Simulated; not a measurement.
What a trial cell of K₃Os relaxes into

The calculation used DFT PBE, scalar-relativistic, plane waves, PAW. Cutoff 420 eV, Γ-centred k mesh, Gaussian smearing, no spin polarisation in the final step.

The start puts K₃Os on the Cu3Au (L1_2) structure type (Pm-3m, No. 221), with Os in place of Au, K in place of Cu, at a guessed volume.

```yaml
crystal:
  lattice:
    - [4.93863, 0.00000, 0.00000]
    - [0.00000, 4.93863, 0.00000]
    - [0.00000, 0.00000, 4.93863]
  atoms:
    - { symbol: K, position: [0.00000, 0.50000, 0.50000] }
    - { symbol: K, position: [0.50000, 0.00000, 0.50000] }
    - { symbol: K, position: [0.50000, 0.50000, 0.00000] }
    - { symbol: Os, position: [0.00000, 0.00000, 0.00000] }
```

Cell and atoms relax at zero pressure; the relaxation can't lower the symmetry of the start.

Energies over the elements count from the elements' standard structures at the same level, with no empirical corrections.

Q: What does it relax into?

A: It keeps Pm-3m (No. 221). The result has the Cu3Au (L1_2) structure. Conventional cell: a = 5.206 Å. K has 4 Os at 3.68 Å and 8 K at 3.68 Å; Os has 12 K at 3.68 Å.

Space group Pm-3m (No. 221). a = 5.206 Å, b = 5.206 Å, c = 5.206 Å, α = 90.00°, β = 90.00°, γ = 90.00°
| atom | site | symmetry | x | y | z |
| --- | --- | --- | --- | --- | --- |
| K | 3c | 4/mm.m | 0.0000 | 0.5000 | 0.5000 |
| Os | 1a | m-3m | 0.0000 | 0.0000 | 0.0000 |

Q: What are its volume, energy, density and gap?

A: The volume per atom is 35.28 Å³, the density is 3.62 g/cm³ and the energy over the elements is 1.49 eV/atom. The gap on the 10×10×10 mesh is 0 eV (a metal).

The final run used a 10×10×10 mesh on its 4-atom cell and 0.10 eV smearing. For metals, differences of a few meV/atom aren't resolved. Spin–orbit coupling is left out. A later test with randomly moved atoms came back to it. The steps took of the order of 40 core-seconds in all.

Cost: 5 runs of about 5.1 core-minutes in all, on Intel Xeon 6975P-C (Granite Rapids) (shared hosts).